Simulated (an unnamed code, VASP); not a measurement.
CsBr: VASP beside the unnamed code

```
CELL_PARAMETERS angstrom
0.00000 4.09177 4.09177
4.09177 0.00000 4.09177
4.09177 4.09177 0.00000
ATOMIC_POSITIONS crystal
Cs 0.00000 0.00000 0.00000
Br 0.25000 0.25000 0.25000
```

The cell was built by a generator and needn't be a form met in nature.

Alike in both runs: task single point; functional PBEsol; k mesh 4 × 4 × 4; no spin polarisation.

|  | VASP | unnamed code |
| --- | --- | --- |
| version | VASP 6.6.1 | unnamed code |
| potentials or method | VASP PAW PBE potentials, release 64 (Cs_sv, Br) | plane waves, PAW |
| plane-wave cutoff (eV) | 520 | 420 |
| occupations | gaussian, width 0.01 eV | fixed |
| valence electrons in the cell | 16 | 16 |

|  | VASP | unnamed code | unnamed code less VASP |
| --- | --- | --- | --- |
| gap on the k mesh at the Fermi level (eV) | 4.04 | 4.04 | +0.003 |
| pressure (GPa) | -0.4 | -0.4 | -0.02 |

The unnamed code warned: «xc_potential_rough_in_thin_density».

Caveats: the PAW data sets were made with another functional, which shifts forces and pressure a little (VASP); spin-orbit coupling is left out, which moves the levels of the heavy elements. PBEsol gaps usually lie below the measured ones, often by a third to a half. A k mesh can miss the band edges.

Run times:

- unnamed code: 3.1 s of wall time on 4 threads (processor not recorded), started by `dft run input.yaml --threads 4 --pin off --max-ram 3686MiB --backend cpu --events-out ev --progress --plain --runs-dir out`.

Each time is that of a single run on a shared host, so it is rough. A time includes anything else that the run computed. The unnamed code was a development build.
